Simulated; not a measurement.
# HgI2: a single-point run

The task is a single-point run on HgI2. The structure is shown as the input types it. The cell is built on a prototype (fluorite) and needn't be the phase found in nature.

Program: an electronic-structure code. Level of theory: density functional or hybrid calculation with the settings of its input, plane waves (as first typed). These are calculated values, not measurements.

5 further runs of the same task are left out: 1 for a known fault of the program, 4 that didn't finish.

## 1. The structure to begin with

It takes space group Fm-3m (No. 225, cubic). Conventional cell: a = 7.679 Å, b = 7.679 Å, c = 7.679 Å, α = 90.00°, β = 90.00°, γ = 90.00°. Around Hg (site symmetry m-3m) lie 8 I at 3.32 Å. I (site symmetry -43m) is surrounded by 4 Hg at 3.32 Å.

Coordinates:

```cif
data_structure
_symmetry_space_group_name_H-M 'P 1'
_symmetry_Int_Tables_number 1
_cell_length_a 5.4297
_cell_length_b 5.4297
_cell_length_c 5.4297
_cell_angle_alpha 60.000
_cell_angle_beta 60.000
_cell_angle_gamma 60.000
_cell_volume 113.19
loop_
_atom_site_label
_atom_site_type_symbol
_atom_site_fract_x
_atom_site_fract_y
_atom_site_fract_z
_atom_site_occupancy
Hg1 Hg 0.00000 0.00000 0.00000 1
I1 I 0.25000 0.25000 0.25000 1
I2 I 0.75000 0.75000 0.75000 1
```

## 2. The run

input.yaml reads:

```yaml
crystal:
  lattice:
    - [0.0, 3.8393698278, 3.8393698278]
    - [3.8393698278, 0.0, 3.8393698278]
    - [3.8393698278, 3.8393698278, 0.0]
  atoms:
    - { symbol: Hg, position: [0.0, 0.0, 0.0] }
    - { symbol: I, position: [0.25, 0.25, 0.25] }
    - { symbol: I, position: [0.75, 0.75, 0.75] }
kpoints:
  mp_grid: { grid: [2, 4, 6] }
hamiltonian:
  xc: pbe
scf:
  occupations: { method: fermi_dirac, width: 0.02 }
  n_extra_bands: 4
output:
  forces: true
  stress: true
  eigenvalues: true
```

Run with:

```
$ dft run input.yaml --threads 4 --pin off --max-ram 3686MiB --backend cpu --events-out ev --progress --plain --runs-dir out
```

**Question.** How will this run end, and is anything wrong with its input?

This run ends as converged, with warnings (symmetry narrowed by mesh). Its log warns: «crystal.symmetry: narrowed to the stabiliser of the k-point mesh — unitary ops 48 → 4; excluded 44 operations that carry a point of the 2×4×6 mesh (shift [0, 0 ...»

In the input, kpoints.mp_grid.grid is [2, 4, 6]. The mesh has lower symmetry than the crystal, so equivalent directions are sampled differently.

Run again and compare: set kpoints.mp_grid.grid to [4, 4, 4].

Run times: of two timed runs behind this (inputs of 3 atoms), the shorter needed 3.2 s of wall time and the longer 3.7 s, on 4 threads (processor not recorded). For example: PBE single point, 3.2 s. The program was a development build.
